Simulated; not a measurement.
Relaxation: KEuSe2

The command:

```bash
dft run input.yaml --threads 2 --pin off --max-ram 2560MiB --backend cpu --events-out ev --progress --plain --runs-dir out
```

The input file (plane waves):

```yaml
crystal:
  lattice:
    - [4.23389, 0.0, 0.0]
    - [-2.116945, 1.222221, 7.81627]
    - [2.116945, -3.666662, 0.0]
  atoms:
    - { symbol: Eu, position: [0.5, 0.5, 0.5] }
    - { symbol: K, position: [0.0, 0.0, 0.0] }
    - { symbol: Se, position: [0.23369, 0.70107, 0.23369] }
    - { symbol: Se, position: [0.76631, 0.29893, 0.76631] }
  symmetry: { detect: false }
kpoints:
  mp_grid: { grid: [5, 5, 5], shift: [0, 0, 0] }
magnetization:
  noncollinear: true
  spin_orbit: true
scf:
  occupations: { method: fermi_dirac }
  lower_state_search: "off"
hamiltonian:
  pseudopotentials: { kind: paw_fr }
  xc: pbe
  hubbard:
    projectors: all-electron-ortho-atomic
    sites: [{ species: Eu, l: f, u_eff: 3.13 }]
basis:
  ecutwfc: 420
  fft_grid_basis: typed
relax:
  max_steps: 80
  cell: { p_target: 5.0 }
  f_tol: 0.03
output:
  forces: true
  stress: true
  eigenvalues: true
  bader: true
  populations: true
  elf: true
  write_potential: true
  volumetric_format: npy
  dos:
    e_range: [-12, 8]
    de: 0.05
    projected: { site_lists: { Eu: [Eu], K: [K], Se: [Se] } }
    method: { smearing: { sigma: 0.1, scheme: gaussian } }
  write_density: true
checkpoint:
  read: saved_state
```

Origin of the cell: a known structure type with other elements, at an estimated volume, so it need not be a known compound.

The smearing width isn't typed, so it takes its default of 0.1 eV.

The saved state is a converged single point of the same cell.

The program first moved the atoms by about 0.01 Å at random, to leave a saddle point that the symmetry would hold.

Steps («new basis» is an SCF on plane waves selected anew at the same cell):

| step | ΔH (meV/atom) | max force component (eV/Å) | P (GPa) | volume (Å³) | SCF iterations | step was |
| --- | --- | --- | --- | --- | --- | --- |
| 1 | 0.0 | 0.299 | 0.74 | 121.34 | 7 | accepted |
| 2 | -53.7 | 0.365 | 6.14 | 107.61 | 9 | accepted |
| 3 | -58.8 | 0.126 | 4.86 | 108.45 | 9 | accepted |
| 4 | -59.4 | 0.006 | 4.96 | 108.62 | 9 | accepted |
| 5 | -59.4 | 0.001 | 5.00 | 108.53 | 7 | accepted |
| 6 | -59.2 | 0.001 | 5.01 | 108.53 | 11 | new basis |

Step 1, with forces in eV/Å:

```xyz
4
Lattice="4.234 0.000 0.000 -2.117 1.222 7.816 2.117 -3.667 0.000" Properties=species:S:1:pos:R:3:forces:R:3 pbc="T T T" step=1
Eu    2.118   -1.232    3.906   -0.010    0.074    0.066
K     0.002    0.009    0.004   -0.003   -0.002   -0.010
Se   -0.004    0.008    5.483    0.017   -0.039    0.243
Se    4.235   -2.438    2.344   -0.005   -0.033   -0.299
```

Step 2, with forces in eV/Å:

```xyz
4
Lattice="4.086 0.000 0.001 -2.041 1.179 7.441 2.043 -3.539 0.001" Properties=species:S:1:pos:R:3:forces:R:3 pbc="T T T" step=2
Eu    2.044   -1.177    3.732    0.000    0.001   -0.092
K     0.001    0.004   -0.002   -0.003   -0.001    0.030
Se    0.002    0.003    5.294   -0.004    0.002    0.365
Se    4.086   -2.356    2.153    0.007   -0.002   -0.302
```

Step 3, with forces in eV/Å:

```xyz
4
Lattice="4.124 0.000 0.000 -2.061 1.190 7.365 2.062 -3.571 0.000" Properties=species:S:1:pos:R:3:forces:R:3 pbc="T T T" step=3
Eu    2.062   -1.187    3.682    0.000    0.000    0.041
K     0.000    0.003    0.007   -0.001    0.000   -0.024
Se    0.000    0.003    5.291    0.000    0.000   -0.126
Se    4.124   -2.377    2.080    0.001    0.000    0.108
```

Step 6, with forces in eV/Å:

```xyz
4
Lattice="4.138 0.000 0.000 -2.069 1.194 7.318 2.069 -3.584 0.000" Properties=species:S:1:pos:R:3:forces:R:3 pbc="T T T" step=6
Eu    2.069   -1.191    3.662    0.000    0.000    0.001
K     0.000    0.003    0.003    0.000    0.000    0.000
Se    0.000    0.003    5.244    0.000    0.000    0.000
Se    4.138   -2.386    2.081    0.000    0.000    0.000
```

| Item | Value |
| --- | --- |
| Enthalpy lowered by | 59.2 meV/atom |
| Volume change | -10.56 % |
| Final pressure | 5.01 GPa |
| Relaxation steps listed | 6 |

Caveats: the displaced walk ended near the symmetry of the start; the program displaced the start to leave a saddle point.

It ran for 580 s of wall time on 2 CPU thread(s) of a shared host, from a saved density.
